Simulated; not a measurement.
The calculation used DFT PBE, scalar-relativistic, plane waves, PAW. All cells share a 420 eV cutoff and Γ-centred k meshes spaced about 0.3 Å⁻¹ or finer (0.25 for metals, 2π included). No spin polarisation.

Temperature and zero-point effects are left out.

Compare these two cells of Ba2Tl3C, each relaxed at this level.

1. Space group Immm (No. 71), orthorhombic, a = 4.048 Å, b = 4.614 Å, c = 20.702 Å. Ba is surrounded by 2 C at 2.87 Å, 9 Tl at 3.68–3.93 Å, 3 Ba at 4.05–4.07 Å and 2 Ba at 4.61 Å; Tl on a site of symmetry mm2 has 4 Tl at 3.45 Å and 5 Ba at 3.87–3.93 Å; around Tl on a site of symmetry mmm lie 2 C at 2.31 Å and 8 Ba at 3.68 Å; C is surrounded by 2 Tl at 2.31 Å and 4 Ba at 2.87 Å.

2. Space group C2/m (No. 12), monoclinic, a = 6.458 Å, b = 6.595 Å, c = 9.646 Å, β = 105.2°. Ba is surrounded by 1 C at 2.83 Å, 9 Tl at 3.59–3.91 Å, 1 Ba at 4.18 Å and 4 Ba at 4.61 Å; Tl on a site of symmetry 2/m is surrounded by 2 Tl at 3.68 Å and 8 Ba at 3.78–3.91 Å; around Tl on a site of symmetry m lie 1 C at 2.27 Å, 1 Tl at 3.07 Å, 5 Ba at 3.59–3.66 Å, 2 C at 3.64 Å and 1 Tl at 3.68 Å; C has 2 Tl at 2.27 Å and 2 Ba at 2.83 Å.

Task: Which is lower in energy, and by how much?

Result: Cell 1 is lower, by 116 meV/atom. Cell 1 has space group Immm (No. 71), 32.2 Å³/atom and no gap on its mesh; cell 2 has space group C2/m (No. 12), 33.0 Å³/atom and no gap. Counting Ba or Tl atoms around C (for each partner element, those within 1.25 times its shortest distance or 1.15 times the sum of covalent radii, where it is the nearest in units of that sum or under 1.3), cell 1 has C 6 and cell 2 has C 4. Even the lower one lies +0.17 eV/atom against the reference forms of the elements (uncorrected), so neither is stable at this level. Both come from trial cells of a structure search.

Spin–orbit coupling, which can matter for Tl, is left out. Cells relaxed within their symmetry can be saddle points.

Wall time of the runs, where recorded: PBE cell relaxation (2 runs, 6 atoms), 5 to 11 min each on one thread; PBE phonon run, 15 min on 3 threads. They ran on Arm Neoverse V1. Launch command of the longest: `dft run input.yaml --threads 3 --pin off --max-ram 7680MiB --backend cpu --events-out ev --progress --plain --runs-dir out`. The times give a sense of scale, and aren't a controlled comparison. The hosts were shared, so the times are rough. The program was a development build.
